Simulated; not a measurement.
Computed with an electronic-structure code, DFT PBE, scalar-relativistic, plane waves, PAW. All cells share a 420 eV cutoff and Γ-centred k meshes spaced at most about 0.3 Å⁻¹ (about 0.25 or finer for metals, 2π included). No spin polarisation.

Temperature and zero-point effects are left out.

**Question.** Order these relaxed structures of Mg₃CdSe₂O₂ by energy, lowest first, with the energy over the lowest of them.
A.

```
CELL_PARAMETERS angstrom
4.13661 0.00000 0.00000
0.00000 4.13661 0.00000
0.00000 0.00000 10.28972
ATOMIC_POSITIONS crystal
Mg 0.50000 0.00000 0.99640
Mg 0.00000 0.50000 0.00361
Mg 0.50000 0.50000 0.50000
Cd 0.00000 0.00000 0.50000
Se 0.50000 0.00000 0.65968
Se 0.00000 0.50000 0.34032
O 0.00000 0.00000 0.00000
O 0.50000 0.50000 0.00000
```

B.

```
CELL_PARAMETERS angstrom
3.88983 0.00000 0.00000
0.00000 3.88983 0.00000
0.00000 0.00000 9.81374
ATOMIC_POSITIONS crystal
Mg 0.00000 0.00000 0.00000
Mg 0.50000 0.50000 0.84751
Mg 0.50000 0.50000 0.15249
Cd 0.00000 0.00000 0.50000
Se 0.50000 0.00000 0.67989
Se 0.00000 0.50000 0.32011
O 0.50000 0.00000 0.06235
O 0.00000 0.50000 0.93765
```

C.

```
CELL_PARAMETERS angstrom
3.66382 0.00000 0.00000
-1.83191 3.17296 0.00000
0.00000 0.00000 12.28885
ATOMIC_POSITIONS crystal
Mg 0.33333 0.66667 0.91667
Mg 0.00000 0.00000 0.64388
Mg 0.66667 0.33333 0.43209
Cd 0.00000 0.00000 0.14280
Se 0.33333 0.66667 0.27103
Se 0.66667 0.33333 0.75438
O 0.00000 0.00000 0.96739
O 0.00000 0.00000 0.48675
```

**Answer.** B (0 meV/atom), A (144 meV/atom), C (185 meV/atom). Forms: B P-4m2; A P-4m2; C P3m1. Counting O or Se atoms around Cd and Mg (for each partner element, those within 1.25 times its shortest distance or 1.15 times the sum of covalent radii, where it is the nearest in units of that sum or under 1.3; a slash parts the counts of unlike sites): B has Mg 4, Cd 4; A has Mg 4, Cd 4; C has Mg 4/6, Cd 4. All come from invented guesses.

Weakly bound directions are ill-defined at this level, which has no dispersion term (P-4m2 at 22.0 Å³/atom), and this can change margins and order among such cells. Cells relaxed within their symmetry can be saddle points. Some candidate types were left out of the draw beforehand, so a known form may be missing.
